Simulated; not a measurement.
**MgGe₅N under compression: one row to predict**

The structure comes from a proposed guess, relaxed at this level; another structure or a mixture of phases may lie lower.

Method: DFT PBE, scalar-relativistic, plane waves, PAW. Plane waves to 420 eV, a 12×12×4 mesh through Γ for the 7-atom cell and 0.10 eV Gaussian smearing; no spin polarisation.

```yaml
crystal:
  lattice:
    - [3.85106, 0.00000, 0.00000]
    - [-1.92553, 3.33512, 0.00000]
    - [0.00000, 0.00000, 10.08145]
  atoms:
    - { symbol: Mg, position: [0.00000, 0.00000, 0.00000] }
    - { symbol: Ge, position: [0.33333, 0.66667, 0.79466] }
    - { symbol: Ge, position: [0.33333, 0.66667, 0.20534] }
    - { symbol: Ge, position: [0.66667, 0.33333, 0.32801] }
    - { symbol: Ge, position: [0.66667, 0.33333, 0.67199] }
    - { symbol: Ge, position: [0.00000, 0.00000, 0.50000] }
    - { symbol: N, position: [0.33333, 0.66667, 0.00000] }
```

The cell was set to several volumes, with shape and atoms relaxed at each where symmetry leaves them free. Pressure is positive in compression, and energies count from the lowest row. No row has a gap on its mesh.

```csv
row,V (Å³/atom),P (GPa),ΔE (meV/atom)
1,16.278,11.75,72.3
2,16.833,?,?
3,17.388,4.89,16.1
4,17.943,2.26,3.9
5,18.498,0.02,0.0
6,19.053,-1.88,3.2
7,19.608,-3.51,12.6
8,20.347,-5.32,33.1
```

Question: Find B = −V·ΔP/ΔV from rows 4 and 6 and from rows 1 and 3, and from the two its slope B′ and its value B0 at zero pressure.

Answer: Rows 4 and 6 give −(17.943 + 19.053)/2 × (-1.88 − (2.26))/(19.053 − 17.943) = 69.0 GPa at a mean pressure of 0.19 GPa. Rows 1 and 3 give −(16.278 + 17.388)/2 × (4.89 − (11.75))/(17.388 − 16.278) = 104.0 GPa at a mean pressure of 8.32 GPa. So B′ = (104.0 − 69.0)/(8.32 − (0.19)) = 4.31 and B0 = 69.0 − 4.31 × (0.19) = 68.2 GPa. A third-order Birch–Murnaghan fit to all the energies gives B0 = 68.6 GPa and B′ = 4.4.

Question: Estimate the pressure and energy of row 2.

Answer: From row 5, V0 = 18.498 × (1 + (0.02)/68.2) = 18.503 Å³/atom. Murnaghan's form P = (B0/B′)·[(V0/V)^B′ − 1] gives (68.2/4.31) × [(18.503/16.833)^4.31 − 1] = 7.96 GPa; the computed pressure is 8.03 GPa, so the estimate is off by -0.07 GPa. The work of compression from row 3, with the mean of the two pressures, gives ΔE = 16.1 + (7.96 + 4.89)/2 × (17.388 − 16.833)/160.2 × 1000 = 38.4 meV/atom (1 eV/Å³ = 160.2 GPa); the computed value is 38.3 meV/atom.

All volumes keep the k mesh of the relaxed cell. A later test with randomly moved atoms came back to the same energy, though modes that don't fit the test's cell weren't probed.

Wall time of the runs with 7 atoms in the input, where recorded: PBE cell relaxation (2 runs), 46 s to 4.2 min each; PBE fixed-volume relaxation (7 runs), 2.7 to 3.8 min each. They ran on one thread of Arm Neoverse V1. Launch command: `dft run input.yaml --threads 1 --pin off --max-ram 2560MiB --backend cpu --events-out ev --progress --plain --runs-dir out`. The times give a sense of scale, and aren't a controlled comparison. The hosts were shared, so the times are rough. The program was a development build.
